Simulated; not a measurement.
## BaF2 in the CdI2-type structure

Computed with an electronic-structure code (plane waves, PAW, 420 eV cutoff): PBE, scalar-relativistic, no spin polarisation, 10×10×6 k-mesh, Gaussian smearing of 0.05 eV. The datasets are the program's generated set soft_2.

```
Ba F
1.0
     4.20349    0.00000    0.00000
    -2.10174    3.64033    0.00000
     0.00000    0.00000    5.45358
Ba F
1 2
Direct
  0.00000 0.00000 0.00000
  0.33333 0.66667 0.17974
  0.66667 0.33333 0.82026
```

This is a trial structure; measured cells of the compound in the Crystallography Open Database are in space group Fm-3m.

Elastic constants come from the stress of slightly strained cells with relaxed atoms, in GPa, Voigt order xx, yy, zz, yz, xz, xy in the Cartesian frame of the vectors above.

Q: Give the elastic tensor.

A: 
```
67.1 20.7 -1.0 -1.5  0.0  0.0
20.7 67.1 -1.0  1.5  0.0  0.0
-1.0 -1.0  0.8  0.0  0.0  0.0
-1.5  1.5  0.0 -0.6  0.0  0.0
 0.0  0.0  0.0  0.0 -0.6 -1.5
 0.0  0.0  0.0  0.0 -1.5 23.2
```

Q: Is the crystal mechanically stable, and what are its polycrystalline moduli?

A: Unstable: the tensor has an eigenvalue of -0.7 GPa, so some strain lowers the energy and averaged moduli mean nothing. This holds for the static lattice at 0 K; thermal motion can hold such a phase at higher temperature.

Cost: 46 s on 2 threads of AMD EPYC 9R45 96-Core Processor (Zen 5) (shared host), peak memory 0.59 GiB.

 Scalar-relativistic only: spin–orbit splittings of the heavy atoms' levels are missing.
